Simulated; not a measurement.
# Competing defect configurations in chalcopyrite MgSiP2, charge 0

Calculated with an electronic-structure code (density functional theory, PAW, plane waves); no spin–orbit coupling unless a column names it. Supercell Mg16GaSi15P32, charge 0, a = 11.466 Å, b = 11.466 Å, c = 10.082 Å, α = 90.00°, β = 90.00°, γ = 90.00°, the single k point (¼, ¼, ¼) without its symmetry partners. All starts hold the same atoms, so total energies compare directly. Each was relaxed with PBEsol in a fixed cell.

Starts (places in fractions of the cell):
- start 1: Ga started on a Mg site and Mg started on a Si site, 3.82 Å apart on the ideal sites at (0.500, 0.250, 0.250; 0.500, 0.000, 0.500)
- start 2: Ga started on a Mg site and Mg started on a Si site, 9.55 Å apart on the ideal sites at (0.500, 0.250, 0.250; 0.000, 0.750, 0.750)
- start 3: Ga started on a Si site at (0.500, 0.500, 0.500)

Task: Which start is likely to end lowest, and by about how much?

Result: PBEsol: start 3, by 0.99 eV over the next.

```csv
start,PBEsol energy above the lowest (eV),moment (μB; PBEsol),nearest atoms at the end (Å)
start 1,0.99,1.0,"P 2.37, P 2.44, P 2.45, P 2.46"
start 2,1.03,1.0,"P 2.42, P 2.42, P 2.42, P 2.43"
start 3,0.00,1.0,"P 2.32, P 2.33, P 2.33, P 2.38"
```

By PBEsol the Boltzmann weight of the second against the lowest is about 1e-05 at 1000 K, before site counts and vibrations.

Nearest atoms count from the first placed atom, else from the first vacant site. Each end is a point of small forces, not tested as a minimum, and a lower structure may exist that no start reached.

Time and hardware: 3 timed runs behind this (inputs of 64 atoms) needed 8.9 to 12 s of wall time each, on one NVIDIA GB300 GPU, with 8 threads of Arm Neoverse V2. Launch command: `dft run in.yaml --threads 8 --pin off --max-ram 118750MiB --runs-dir r --events-out ev --progress --plain --backend cuda --devices 0,`. The hosts were shared, so the times are rough. The program was a development build.
